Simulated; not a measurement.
# CuO (P4/nmm): settings compared

Aim: see how the results for CuO move with the level of theory and the settings. Levels: LDA+U, r2SCAN. Tasks: band structure, single point, equation of state.

Everything below comes from runs of the program. Logs are shortened: lines on timing, memory, paths and dates and some standing lists are left out, and cuts for length are marked.

### Step 1. The crystal as given

Symmetry: P4/nmm, No. 129, tetragonal system. Conventional cell: a = 3.175 Å, b = 3.175 Å, c = 4.650 Å, α = 90.00°, β = 90.00°, γ = 90.00°. Cu (site symmetry -4m2) has 4 O at 2.02 Å and 4 Cu at 2.25 Å as nearest neighbours. Around O (site symmetry 4mm) lie 4 Cu at 2.02 Å.

The cell was built by a generator and needn't be a form met in nature.

### Step 2. Band structure, LDA+U

The input, input.yaml:

```yaml
crystal:
  lattice:
    - [3.1754955, 0.0, 0.0]
    - [0.0, 3.1754955, 0.0]
    - [0.0, 0.0, 4.64953187]
  atoms:
    - { symbol: Cu, position: [0.0, 0.0, 0.0] }
    - { symbol: Cu, position: [0.5, 0.5, 0.0] }
    - { symbol: O, position: [0.5, 0.0, 0.267] }
    - { symbol: O, position: [0.0, 0.5, 0.733] }
hamiltonian:
  xc: lda
  pseudopotentials: { kind: paw }
  hubbard: { sites: [{ species: Cu, l: d, u_eff: 4.5 }] }
kpoints:
  mp_grid: { grid: [8, 8, 6] }
  band_path:
    path:
      - [[0.0, 0.0, 0.0], [0.0, 0.5, 0.0], [0.5, 0.5, 0.0], [0.0, 0.0, 0.0], [0.0, 0.0, 0.5], [0.0, 0.5, 0.5], [0.5, 0.5, 0.5], [0.0, 0.0, 0.5]]
      - [[0.0, 0.5, 0.0], [0.0, 0.5, 0.5]]
      - [[0.5, 0.5, 0.0], [0.5, 0.5, 0.5]]
    npoints: 14
scf:
  occupations: { method: fermi_dirac, width: 0.05 }
  n_extra_bands: 10
output:
  forces: true
  stress: true
  eigenvalues: true
  fatbands: true
  write_density: true
  write_potential: true
  elf: true
  volumetric_format: npy
```

Potentials or basis: built-in PAW.

The run is started by

```console
$ dft run input.yaml --threads 2 --pin off --max-ram 5632MiB --backend cpu --events-out ev --progress --plain --runs-dir out
```

Log:

```text
Warning: RAYON_NUM_THREADS=2 ignored (pool sized by the plan → 2); use --threads N
Cu: projections on atomic orbitals take those of the free atom [Ne] 3s2 3p6 3d10 4s1, of charge +0.00 (hamiltonian.pseudopotentials.projection_atoms); the dataset's partial waves leave at most 2.0e-6 of an orbital's norm unspanned inside its sphere
O: projections on atomic orbitals take those of the free atom [He] 2s2 2p4, of charge +0.00 (hamiltonian.pseudopotentials.projection_atoms); the dataset's partial waves leave at most 1.9e-8 of an orbital's norm unspanned inside its sphere
scf.n_extra_bands = 10 over 25 filled bands (N_el = 50.0): the run solves 35 bands
Engine: dft, aarch64-unknown-linux-gnu
Pseudopotentials: kind: paw
Pseudopotential: Cu, paw, valence charge 19, recommended cutoff 420 eV (normal), Cu.paw
Pseudopotential: O, paw, valence charge 6, recommended cutoff 420 eV (normal), O.paw
Functional definition: SPW92
  exchange = slater_x
  correlation = pw_c
Crystal: 4 atoms, lattice volume = 46.885 Å³
Basis set: ecut = 420 eV, 935 PW (Γ)
Bands: 35, of which v1, the nominal top of the filled ones, is band 25 counted from 1 (24 counted from 0)
Symmetry: 16 space group operations
Space group: P4/nmm (ITA 129), of the structure as read, at distance tolerance 3.6e-5 Å
k-points: 60 of 384
Non-local potential: Cu, projectors of the file, l = 0: 3, l = 1: 2, l = 2: 3, l = 3: 1
Non-local potential: O, projectors of the file, l = 0: 2, l = 1: 2, l = 2: 1
PAW form: soft (Blöchl's): semilocal exchange-correlation on the pseudo side does not see the compensation charge
PAW frozen core: Cu, regenerated for the run's functional, and the local potential with it (the file was generated under x = pbe(κ = 0.804, μ = 0.2195149727645171), c = pbe(β = 0.06672455060314922))
PAW frozen core: O, regenerated for the run's functional, and the local potential with it (the file was generated under x = pbe(κ = 0.804, μ = 0.2195149727645171), c = pbe(β = 0.06672455060314922))
PAW one-centre angular grid: Cu, 590 points (default); XC on 64 Gauss nodes
PAW one-centre angular grid: O, 110 points (default); XC on 64 Gauss nodes
Initial density: superposition of atomic densities (chi_scale 0.1, normalization cell, long waves of neutral atoms under a Hubbard term (reshape's long-wave potential 0.24 eV rms, cloud 1.98 Å wide))
Initial wavefunctions: pseudopotential atomic-orbital guess
Functional: x = slater, c = lda
SCF iter   1: F=—  HF=-14215.443202 eV  |F-HF|=—  |Δ(HF+E_count)|=         —  Δρ=1.33e-1  dr2=9.26e0  ethr=3.10e-3  ⟨swp⟩=5.6  Hψ=8231  notcnv=0  defer=16
preconditioner: auto → LDOS  [metal: Δε(μ)=0.012 eV  Ē_g=16.667 eV  σ=0.050 eV  W_gap=0.06  n_scr=16 (ndim 8)  ℏωp=31.6 eV  f_vac=0.190  D(μ)=3.62/eV (n_scr^D=36)  β→1.0]
SCF iter   2: F=—  HF=-14216.765076 eV  |F-HF|=—  |Δ(HF+E_count)|=    1.32e0  Δρ=2.32e-1  dr2=1.37e1  ethr=3.10e-3  ⟨swp⟩=3.3  Hψ=5002  notcnv=0  defer=138
SCF iter   3: F=—  HF=-14214.611505 eV  |F-HF|=—  |Δ(HF+E_count)|=    2.15e0  Δρ=1.27e-1  dr2=3.48e0  ethr=3.10e-3  ⟨swp⟩=2.0  Hψ=3853  notcnv=0  defer=141
SCF iter   4: F=—  HF=-14213.881874 eV  |F-HF|=—  |Δ(HF+E_count)|=   7.30e-1  Δρ=4.92e-2  dr2=6.30e-1  ethr=3.10e-3  ⟨swp⟩=2.0  Hψ=3824  notcnv=0  defer=141
SCF iter   5: F=—  HF=-14213.831053 eV  |F-HF|=—  |Δ(HF+E_count)|=   5.08e-2  Δρ=1.87e-2  dr2=6.44e-2  ethr=1.26e-3  ⟨swp⟩=2.0  Hψ=2798  notcnv=0  defer=141
SCF iter   6: F=—  HF=-14213.840257 eV  |F-HF|=—  |Δ(HF+E_count)|=   9.20e-3  Δρ=1.71e-2  dr2=7.20e-2  ethr=1.29e-4  ⟨swp⟩=2.0  Hψ=3723  notcnv=0  defer=143
SCF iter   7: F=—  HF=-14213.834228 eV  |F-HF|=—  |Δ(HF+E_count)|=   6.03e-3  Δρ=5.08e-3  dr2=5.58e-3  ethr=1.29e-4  ⟨swp⟩=2.8  Hψ=3169  notcnv=0  defer=143
SCF iter   8: F=—  HF=-14213.833865 eV  |F-HF|=—  |Δ(HF+E_count)|=   3.62e-4  Δρ=3.46e-3  dr2=2.85e-3  ethr=1.12e-5  ⟨swp⟩=1.0  Hψ=1957  notcnv=0  defer=143
SCF iter   9: F=—  HF=-14213.833159 eV  |F-HF|=—  |Δ(HF+E_count)|=   7.07e-4  Δρ=2.24e-3  dr2=1.05e-3  ethr=5.70e-6  ⟨swp⟩=2.1  Hψ=2961  notcnv=0  defer=143
SCF iter  10: F=—  HF=-14213.832955 eV  |F-HF|=—  |Δ(HF+E_count)|=   2.04e-4  Δρ=1.25e-3  dr2=4.87e-4  ethr=2.10e-6  ⟨swp⟩=1.0  Hψ=1958  notcnv=0  defer=143
SCF iter  11: F=—  HF=-14213.832836 eV  |F-HF|=—  |Δ(HF+E_count)|=   1.19e-4  Δρ=5.43e-4  dr2=8.97e-5  ethr=9.74e-7  ⟨swp⟩=2.1  Hψ=2402  notcnv=0  defer=143
SCF iter  12: F=—  HF=-14213.832832 eV  |F-HF|=—  |Δ(HF+E_count)|=   3.53e-6  Δρ=3.04e-4  dr2=1.38e-5  ethr=1.79e-7  ⟨swp⟩=2.1  Hψ=2417  notcnv=0  defer=143
SCF iter  13: F=—  HF=-14213.832831 eV  |F-HF|=—  |Δ(HF+E_count)|=   1.79e-6  Δρ=1.85e-4  dr2=3.54e-6  ethr=2.75e-8  ⟨swp⟩=1.6  Hψ=2160  notcnv=0  defer=143
SCF iter  14: F=—  HF=-14213.832830 eV  |F-HF|=—  |Δ(HF+E_count)|=   2.13e-7  Δρ=6.17e-5  dr2=3.76e-7  ethr=7.07e-9  ⟨swp⟩=2.2  Hψ=2645  notcnv=0  defer=143
SCF iter  15: F=-14213.832831 eV  HF=-14213.832831 eV  |F-HF|=6.62e-8  |Δ(HF+E_count)|=   1.12e-7  Δρ=2.47e-5  dr2=8.01e-8  ethr=2.00e-10  ⟨swp⟩=12.3  Hψ=14909  notcnv=0
SCF 1 converged in 15 iterations: F = -14213.832831 eV  dr2 = 8.01e-8
NSCF: frozen V_eff on 129 k-points
SCF converged after 15 iterations
Free energy (F): -14213.832831 eV
Harris-Foulkes:  -14213.832831 eV  (|F-HF|=6.62e-8)
Internal energy: -14213.788416 eV  (E = F + TS)
E sigma→0 (E₀):  -14213.810623 eV
Entropy (-TS):   -0.044414 eV (-11.104 meV/atom)
Fermi energy:    7.673608 eV
--- Per-component energies (eV) ---
  E_band       = -1043.026483
  E_kinetic    = 941.627112
  E_local      = -12598.087069  (includes V_loc(G=0)·N_el)
  E_nonlocal   = 905.608287
  E_hartree    = 5576.316195
  E_xc         = -319.353947
  E_vxc        = -412.522042  (∫ρ·V_xc dr)
  E_hubbard    = 1.586655  (on-site DFT+U / exact-exchange correction)
  E_vhub       = -40.152280  (the Hubbard potential's part of the band-sum identity)
  E_paw        = -3488.241788  (= ΣΔE_a)
  E_vpaw       = -992.164483  (= ΣTr[D̂ρ^β])
  E_aug_tail   = 0.005492  (compensation charges beyond the density's cutoff)
  E_ewald      = -5234.342517
  E_core_change = 1.093163  (= ΣΔE_core)
  E_smearing   = -0.044414  (= −TS)
  E_closure    = -0.000000  (closes the sum)
  Σ components = -14213.832831   (vs F -14213.832831, Δ=0.00e0)
--- Forces (eV/Å), atoms counted from 1 ---
  atom   1  Cu     0.00000000     0.00000000    -0.00000000
  atom   2  Cu    -0.00000000     0.00000000     0.00000000
  atom   3  O      0.00000000     0.00000000    -1.20142355
  atom   4  O     -0.00000000     0.00000000     1.20142355
  max |Σ_I F_I| component: 0.00e0 eV/Å
--- Stress (GPa, compression-positive) ---
       15.976052       0.000000      -0.000000
        0.000000      15.976052      -0.000000
       -0.000000      -0.000000     -14.823248
  P = ⅓ Tr σ = 5.7096 GPa (57.096 kbar)
--- Band table (eV; the first three rows and the last of 60) ---
  k-point 0: bands = ["-102.5951", "-102.5364", "-60.5392", "-60.5392", "-60.4149", "-60.3650", "-60.3168", "-60.3168", "-10.1450", "-9.4094", "1.0126", "1.6030", "2.1627", "2.3311", "2.3311", "4.0357", "4.0357", "4.9444", "5.5570", "5.6666", "6.3323", "6.3742", "6.3742", "7.5248", "8.2084", "8.2084", "9.3026", "14.7503", "19.2371", "19.2371", "20.1191", "20.2997", "23.1082", "28.3788", "28.3788"]
  k-point 1: bands = ["-102.5952", "-102.5364", "-60.5392", "-60.5392", "-60.4149", "-60.3650", "-60.3168", "-60.3168", "-10.1023", "-9.4552", "1.0353", "1.5641", "2.1629", "2.3076", "2.3076", "4.0618", "4.0618", "4.9512", "5.5570", "5.6741", "6.3323", "6.4141", "6.4141", "7.3149", "8.1630", "8.1630", "9.7229", "14.5594", "19.2315", "19.2315", "20.3527", "20.3896", "22.7525", "27.1299", "27.7572"]
  k-point 2: bands = ["-102.5953", "-102.5364", "-60.5392", "-60.5392", "-60.4149", "-60.3650", "-60.3168", "-60.3168", "-9.9913", "-9.5715", "1.1082", "1.4626", "2.1632", "2.2630", "2.2630", "4.1108", "4.1108", "4.9650", "5.5570", "5.6680", "6.3323", "6.5026", "6.5026", "7.0536", "8.0642", "8.0642", "10.4958", "14.0959", "19.2216", "19.2216", "20.6573", "21.1173", "22.0306", "24.6364", "27.1591"]
  k-point 59: bands = ["-102.5718", "-102.5718", "-60.5688", "-60.5688", "-60.3891", "-60.3891", "-60.2956", "-60.2956", "-9.3623", "-9.3623", "1.6073", "1.6073", "3.4444", "3.4444", "3.6429", "3.6429", "3.6894", "3.6894", "5.0434", "5.0434", "5.3586", "5.3586", "5.4779", "5.4779", "7.0468", "7.0468", "14.8354", "14.8354", "17.5486", "17.5486", "21.2067", "21.2067", "21.8597", "21.8597", "26.0722"]
Occupation matrices written to <dir>
```

It took 9.6 s on 2 threads of Arm Neoverse V1, shared host; peak memory 0.46 GiB.

What came out:

| Quantity | Value |
| --- | --- |
| Free energy | -14213.8328 eV |
| Pressure | 5.7 GPa |
| Largest force | 1.201 eV/Å |
| Band gap on the k mesh | none (metal or under the smearing width) |

Forces on the atoms (eV/Å):
```
Cu   0.000  0.000  0.000
Cu   0.000  0.000  0.000
O    0.000  0.000 -1.201
O    0.000  0.000  1.201
```

Stress tensor (GPa, compression positive):
```
 15.98   0.00   0.00
  0.00  15.98   0.00
  0.00   0.00 -14.82
```

Levels at the corners of the path, in eV from the Fermi level:
| point | band 22 | band 23 | band 24 | band 25 | band 26 | band 27 |
| --- | --- | --- | --- | --- | --- | --- |
| Γ | -1.30 | -1.30 | -0.15 | 0.53 | 0.53 | 1.63 |
| X | -2.88 | -0.34 | -0.34 | 0.01 | 0.01 | 5.80 |
| M | -2.22 | -1.78 | -1.78 | -0.79 | -0.79 | 6.22 |
| Γ | -1.30 | -1.30 | -0.15 | 0.53 | 0.53 | 1.63 |
| Z | -1.12 | -1.12 | -0.71 | 0.34 | 0.34 | 3.24 |
| R | -3.04 | 0.06 | 0.06 | 0.10 | 0.10 | 5.64 |
| A | -2.32 | -2.20 | -2.20 | -0.63 | -0.63 | 7.16 |
| Z | -1.12 | -1.12 | -0.71 | 0.34 | 0.34 | 3.24 |
| X | -2.88 | -0.34 | -0.34 | 0.01 | 0.01 | 5.80 |
| R | -3.04 | 0.06 | 0.06 | 0.10 | 0.10 | 5.64 |
| M | -2.22 | -1.78 | -1.78 | -0.79 | -0.79 | 6.22 |
| A | -2.32 | -2.20 | -2.20 | -0.63 | -0.63 | 7.16 |

Eigenvalues of the final occupation matrices:
```csv
site,spin,trace,eigenvalues
site 1,1,4.81,0.93 0.93 0.98 0.98 0.98
site 2,1,4.81,0.93 0.93 0.98 0.98 0.98
```

Caveat: the pressure holds a Pulay correction of +0.9 GPa for the finite cutoff; the run has no spin polarisation; U without spin polarisation on a metal has little footing; the PAW data sets come from PBE, with cores solved anew for the run's functional, which leaves a small shift of forces and pressure; forces of over 1 eV/Å show positions far from the minimum, so gaps and moduli don't describe the material at rest.

(Part 1 of 2 ends here.)
